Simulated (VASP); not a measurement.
## AlAs in VASP 6.6.1, single-point calculation

INCAR

```
ALGO = Fast
ENCUT = 520
NSW = 0
EDIFF = 1E-7
LWAVE = .FALSE.
NELM = 120
IBRION = -1
NBANDS = 11
LASPH = .TRUE.
ISIF = 2
ISMEAR = -1
SIGMA = 0.02
GGA = PE
LREAL = .FALSE.
LCHARG = .FALSE.
PREC = Accurate
```

KPOINTS

```
KPOINTS created by Atomic Simulation Environment
0
Gamma
8 8 8
0 0 0
```

POSCAR

```
Al As
 1.0000000000000000
     0.0000000000000000    2.8105353913000002    2.8656608198000000
     2.8105353913000002    0.0000000000000000    2.8656608198000000
     2.8105353913000002    2.8105353913000002    0.0000000000000000
 Al  As
   1   1
Cartesian
  0.0000000000000000  0.0000000000000000  0.0000000000000000
  1.4052676956500001  1.4052676956500001  1.4328304099000000
```

The recommended PBE PAW datasets give the neutral cell 8 valence electrons.

Command

```
mpirun -np 1 vasp_std
```

OSZICAR

```
N       E                     dE             d eps       ncg     rms          rms(c)
DAV:   1     0.145769616787E+02    0.14577E+02   -0.29556E+03  1298   0.544E+02
DAV:   2    -0.858708221981E+01   -0.23164E+02   -0.22010E+02  1682   0.892E+01
DAV:   3    -0.958529088089E+01   -0.99821E+00   -0.99631E+00  1647   0.182E+01
DAV:   4    -0.959336784790E+01   -0.80770E-02   -0.80763E-02  1516   0.195E+00
DAV:   5    -0.959352108002E+01   -0.15323E-03   -0.15323E-03  1615   0.260E-01    0.323E+00
RMM:   6    -0.940288381115E+01    0.19064E+00   -0.14066E-01  1302   0.160E+00    0.193E+00
RMM:   7    -0.936993774220E+01    0.32946E-01   -0.11579E-01  1343   0.159E+00    0.635E-01
RMM:   8    -0.936990616365E+01    0.31579E-04   -0.82507E-03  1381   0.610E-01    0.103E-01
RMM:   9    -0.936999600276E+01   -0.89839E-04   -0.10257E-03  1520   0.221E-01    0.512E-02
RMM:  10    -0.937005737282E+01   -0.61370E-04   -0.22813E-04  1448   0.110E-01    0.934E-03
RMM:  11    -0.937006156253E+01   -0.41897E-05   -0.33980E-05  1548   0.485E-02    0.113E-02
RMM:  12    -0.937006162428E+01   -0.61751E-07   -0.64780E-06  1553   0.201E-02    0.330E-03
RMM:  13    -0.937006192112E+01   -0.29684E-06   -0.16560E-06  1590   0.100E-02    0.181E-03
RMM:  14    -0.937006186781E+01    0.53314E-07   -0.38071E-07  1437   0.483E-03
   1 F= -.93700619E+01 E0= -.93700619E+01  d E =-.500252E-11
```

From OUTCAR

```
k-points           NKPTS =     59   k-points in BZ     NKDIM =     59   number of bands    NBANDS=     11

   NELECT =       8.0000    total number of electrons

   dimension x,y,z NGX =    30 NGY =   30 NGZ =   30
   dimension x,y,z NGXF=    60 NGYF=   60 NGZF=   60

  energy-cutoff  :      520.00
  volume of cell :       45.27
      direct lattice vectors                 reciprocal lattice vectors
     0.000000000  2.810535391  2.865660820    -0.177902047  0.177902047  0.174479826
     2.810535391  0.000000000  2.865660820     0.177902047 -0.177902047  0.174479826
     2.810535391  2.810535391  0.000000000     0.177902047  0.177902047 -0.174479826

 k-points in reciprocal lattice and weights: KPOINTS created by Atomic Simulation Env
   0.00000000  0.00000000  0.00000000       0.002
   0.12500000 -0.00000000  0.00000000       0.016
   0.25000000 -0.00000000  0.00000000       0.016
   0.37500000 -0.00000000  0.00000000       0.016
   0.50000000 -0.00000000  0.00000000       0.008
   0.12500000  0.12500000  0.00000000       0.004
   0.25000000  0.12500000  0.00000000       0.016
   0.37500000  0.12500000  0.00000000       0.016
   ...

 E-fermi :   4.3440

 k-point     1 :       0.0000    0.0000    0.0000
  band No.  band energies     occupation
      1      -7.9698      2.00000
      2       3.8388      2.00000
      3       3.9375      2.00000
      4       3.9375      2.00000
      5       5.9759      0.00000
      6       8.1859      0.00000
      7       8.1859      0.00000
      8       8.2164      0.00000
      9      12.7307      0.00000
     10      12.7888      0.00000
     11      13.0976      0.00000

 k-point     2 :       0.1250   -0.0000    0.0000
  band No.  band energies     occupation
      1      -7.8165      2.00000
      2       2.4776      2.00000
      3       3.7020      2.00000
      4       3.7850      2.00000
      5       6.7143      0.00000
      6       8.4652      0.00000
      7       8.4730      0.00000
      8       8.6252      0.00000
      9      12.1755      0.00000
     10      12.4502      0.00000
     11      13.5056      0.00000

 k-point     3 :       0.2500   -0.0000    0.0000
  band No.  band energies     occupation
      1      -7.3907      2.00000
      2       0.5160      2.00000
      3       3.3650      2.00000
      4       3.4841      2.00000
      5       6.5253      0.00000
      6       8.7831      0.00000
      7       8.8542      0.00000
      8      10.3699      0.00000
      9      12.1706      0.00000
     10      12.2546      0.00000
     11      13.3223      0.00000

 k-point     4 :       0.3750   -0.0000    0.0000
  band No.  band energies     occupation
      1      -6.8394      2.00000
      2      -1.0368      2.00000
      3       3.0960      2.00000
      4       3.2446      2.00000
      5       6.1765      0.00000
      6       8.6385      0.00000
      7       8.7749      0.00000
      8      11.6281      0.00000
      9      13.4707      0.00000
     10      13.4780      0.00000
     11      13.7471      0.00000

 k-point     5 :       0.5000   -0.0000    0.0000
  band No.  band energies     occupation
      1      -6.5445      2.00000
      2      -1.6749      2.00000
      3       2.9981      2.00000
      4       3.1577      2.00000
      5       6.0454      0.00000
      6       8.5179      0.00000
      7       8.6644      0.00000
      8      11.6614      0.00000
      9      15.0684      0.00000
     10      15.3870      0.00000
     11      15.6036      0.00000

 ...

  Total        0.9218479      0.9218479      0.6130835      0.0000000      0.0000000      0.0000000
  in kB       32.6239805     32.6239805     21.6968824      0.0000000      0.0000000      0.0000000
  external PRESSURE =      28.9816145 kB  Pullay stress =       0.0000000 kB

 POSITION                                       TOTAL-FORCE (eV/Angst)
 -----------------------------------------------------------------------------------
      0.00000      0.00000      0.00000        -0.000000     -0.000000      0.000000
      1.40527      1.40527      1.43283         0.000000      0.000000     -0.000000
 -----------------------------------------------------------------------------------
    total drift:                               -0.000000     -0.000000     -0.000000

  FREE ENERGIE OF THE ION-ELECTRON SYSTEM (eV)
  ---------------------------------------------------
  free  energy   TOTEN  =        -9.3700618678 eV

  energy  without entropy=       -9.3700618678  energy(sigma->0) =       -9.37006187
```

It converged. Results: gap between bands v and c on the k mesh 1.37 eV; least direct gap on the k mesh 2.04 eV; pressure 2.9 GPa. Band v is the last that the valence electrons fill when counted band by band, and c is the next.

On sound settings PBE gives a gap of 1.37 eV on its mesh and a pressure of 2.9 GPa for the intended cell.

The run took about 28 s on one core of a shared host (Intel Xeon Platinum 8488C) and held 0.18 GiB at most.
